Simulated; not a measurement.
Several faces are cut from this relaxed crystal of SrPb:

```cif
data_structure
_symmetry_space_group_name_H-M 'Cmcm'
_symmetry_Int_Tables_number 63
_cell_length_a 5.1271
_cell_length_b 12.4171
_cell_length_c 4.6986
_cell_angle_alpha 90.000
_cell_angle_beta 90.000
_cell_angle_gamma 90.000
_cell_volume 299.13
loop_
_atom_site_label
_atom_site_type_symbol
_atom_site_symmetry_multiplicity
_atom_site_Wyckoff_symbol
_atom_site_fract_x
_atom_site_fract_y
_atom_site_fract_z
_atom_site_occupancy
Sr1 Sr 4 c 0.00000 0.13350 0.75000 1
Pb1 Pb 4 c 0.00000 0.41518 0.75000 1
```

Miller indices refer to the conventional cell, a = 5.127 Å, b = 12.417 Å, c = 4.699 Å, α = 90.00°, β = 90.00°, γ = 90.00°.

All numbers below come from an electronic-structure code, DFT PBE, scalar-relativistic, plane waves, PAW. Cutoff 420 eV, Γ-centred meshes, Gaussian smearing of 0.10 eV, no spin polarisation.

All atoms of each slab relax at the bulk's in-plane cell, with a dipole correction; γ is the mean of a slab's two faces. Bonds are neighbours within 10 % of the shortest distances in the bulk.

Q: Order these faces by relaxed surface energy, lowest first.
A. (010), ending in Sr (8 planes)
B. (111), ending in SrPb (8 planes)

A: A (0.31 J/m²), B (0.67 J/m²).

Q: What are the details?

A: 
| face | planes | thickness (Å) | area (Å²) | cut bonds per Å² | γ as cut (J/m²) | γ relaxed (J/m²) |
| --- | --- | --- | --- | --- | --- | --- |
| (010), ending in Sr | 8 | 9.5 | 24.09 | 0.083 | 0.32 | 0.31 |
| (111), ending in SrPb | 8 | 12.6 | 44.83 | 0.201 | 0.70 | 0.67 |

Q: Which shape does a crystal take in vacuum at zero temperature, if only these faces and their equivalents are allowed (Wulff construction)?

A: Shares of the surface area: (010) 47 %, (111) 53 %. Faces that weren't computed or are left out here could take a part.

Faces whose slabs rebuild by over 0.8 Å, distort in their middle or lose their symmetry through the k mesh, and polar cuts of insulators, are left out. Of the terminations computed for a plane the cheapest is shown.

The slabs are thin, so differences under about 0.05 J/m² or 0.1 eV aren't settled, and faces are 1×1 cells, without the reconstructions that some real ones have. Spin-orbit coupling is left out, which matters for the bands of heavy elements. The CrB structure is a prototype's; whether SrPb takes it wasn't checked.

The order follows the density of bonds that each cut crosses: the fewer, the cheaper the face.

The Sr-terminated (010) face is clearly the cheaper one, and relaxation changes neither the order nor the energies appreciably. The reason lies in the layered build of the crystal. Pb forms zigzag chains along c, as expected in the Zintl picture, where a formally dianionic Pb has the electron count of a chalcogen and makes two homonuclear bonds. The (010) cut runs between neighbouring Sr layers, so it leaves these chains whole and severs only Sr–Pb contacts, whereas (111) crosses the chains and breaks Pb–Pb bonds as well.

That (111) still covers 53 % of the Wulff shape is no sign of greater stability: it has eight equivalent faces against two for (010), and a pair of parallel faces can't enclose a crystal. Within this restricted set the shape is a tablet flattened along b, which suggests easy cleavage on (010). With only two faces, the number of broken bonds can't be separated from their kind as the cause of the energy difference.

Wall-clock times, where recorded: PBE single point (4 runs, 4 to 16 atoms), 8.3 to 80 s each; PBE cell relaxation (2 runs, 4 atoms), 77 s to 2.1 min each; PBE relaxation (2 runs, 8 to 16 atoms), 3.2 to 7.1 min each. They ran on 2 to 4 threads of Arm Neoverse V2 or Intel Xeon Platinum 8259CL (Skylake/Cascade Lake). Launch command of the longest: `dft run input.yaml --threads 4 --pin off --max-ram 7168MiB --backend cpu --events-out ev --progress --plain --runs-dir out`. Each time covers all that its run computed. The hosts were shared, and the program was a development build.
